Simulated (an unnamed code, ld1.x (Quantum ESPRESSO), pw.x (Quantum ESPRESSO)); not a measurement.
**From atom to crystal: TM potential for C**

carbon, norm-conserving Troullier–Martins (Kleinman–Bylander form), made with ld1.x (Quantum ESPRESSO) 7.5 (PBEsol, scalar-relativistic). Core [He], reference 2s1.75 2p2.25. Waves: 2p (bound): rc 3.15 bohr; 3d channel at 0.1 Ry: rc 2.55 bohr; 2s (bound): rc 1.15 bohr. Local part: the s channel. Core correction: none.

Crystal test: bcc C in pw.x 7.5, no spin, 18³ k-points, Fermi–Dirac smearing 0.01 Ry, cutoffs 110/440 Ry. The reference is all-electron LAPW (unnamed code) with the same functional, mesh and smearing; V0 and B0 come from Birch–Murnaghan fits to the pressures at five volumes. Errors are pseudo minus all-electron; Δ is the rms difference of the E(V) curves that follow from these fits, minima aligned, over ±6 % about the mean V0. Mesh and smearing are coarse, so the numbers serve the comparison and aren't converged zero-temperature values; the lattice is a test structure that the element need not adopt.

```csv
V (Å³/atom),P all-electron (GPa),P pseudo (GPa)
5.998,17.37,7.17
6.156,10.47,3.01
6.314,4.37,-0.80
6.472,-1.02,-4.26
6.630,-5.76,-7.41
```

All-electron: a0 = 2.344 Å (V0 = 6.44 Å³/atom), B0 = 211.3 GPa.

Pseudopotential: mean pressure error (GPa): -5.54; a0 (Å): 2.324; a0 error (%): -0.84; B0 error (%): -30.3; Δ (meV/atom): 7.2. The largest radius (3.15 bohr) exceeds half the bond length (1.91 bohr), so the spheres overlap, which is one possible source of error among others. This is a poor potential for the solid. Atomic configuration tests: 1 of 7 tests not solved or not reliable.

Task: At the middle volume, how do free energy and pressure move when the wave cutoff is lowered (ecutrho kept at four times it)?

Result:

```tsv
cutoff (Ry)	shift of F (meV/atom)	shift of P (GPa)
50	+47.1	-0.07
66	+34.8	-1.54
88	+7.9	-1.04
```

Input at the middle volume:

```
&control
  calculation='scf', prefix='x', pseudo_dir='./', outdir='./tmp', tstress=.true., disk_io='none'
/
&system
  ibrav=0, nat=1, ntyp=1, ecutwfc=110, ecutrho=440, nbnd=9,
  occupations='smearing', smearing='fd', degauss=0.01
/
&electrons
  conv_thr=1e-09, mixing_beta=0.4, electron_maxstep=70
/
ATOMIC_SPECIES
C 1.0 C.UPF
CELL_PARAMETERS angstrom
  -1.16434459 1.16434459 1.16434459
  1.16434459 -1.16434459 1.16434459
  1.16434459 1.16434459 -1.16434459
ATOMIC_POSITIONS crystal
C 0.0000 0.0000 0.0000
K_POINTS automatic
18 18 18 0 0 0
```

```bash
pw.x < C.scf.in > C.scf.out
```

Lines of the output:

```
Message from routine setup:
     using ibrav=0 with symmetry is DISCOURAGED, use correct ibrav instead
     lattice parameter (alat)  =       3.8110  a.u.
     unit-cell volume          =      42.6090 (a.u.)^3
     number of electrons       =         4.00
     number of Kohn-Sham states=            9
     kinetic-energy cutoff     =     110.0000  Ry
     charge density cutoff     =     440.0000  Ry
     scf convergence threshold =      1.0E-09
     Exchange-correlation= PBESOL
     number of k points=   195  Fermi-Dirac smearing, width (Ry)=  0.0100
     iteration #  1     ecut=   110.00 Ry     beta= 0.40
     total energy              =     -10.78128479 Ry
     estimated scf accuracy    <       0.00079458 Ry
     iteration #  2     ecut=   110.00 Ry     beta= 0.40
     total energy              =     -10.78137193 Ry
     estimated scf accuracy    <       0.00029248 Ry
     iteration #  3     ecut=   110.00 Ry     beta= 0.40
     total energy              =     -10.78137459 Ry
     estimated scf accuracy    <       0.00000013 Ry
     iteration #  4     ecut=   110.00 Ry     beta= 0.40
     total energy              =     -10.78137461 Ry
     estimated scf accuracy    <       0.00000002 Ry
     iteration #  5     ecut=   110.00 Ry     beta= 0.40
     the Fermi energy is    12.9958 ev
!    total energy              =     -10.78137461 Ry
     estimated scf accuracy    <          2.2E-10 Ry
     smearing contrib. (-TS)   =      -0.00157095 Ry
     The total energy is F=E-TS. E is the sum of the following terms:
     one-electron contribution =       5.48649484 Ry
     hartree contribution      =       0.17890218 Ry
     xc contribution           =      -3.21338307 Ry
     ewald contribution        =     -13.23181761 Ry
     convergence has been achieved in   5 iterations
          total   stress  (Ry/bohr**3)                   (kbar)     P=       -7.96
     Message from routine punch:
     Nothing written, as per user request (disk_io='none')
```

The run at the middle volume (195 k-points, 5 iterations) took about 8.2 s on one core of a shared host (Neoverse-V2, 96 threads, 742 GiB, load 46).
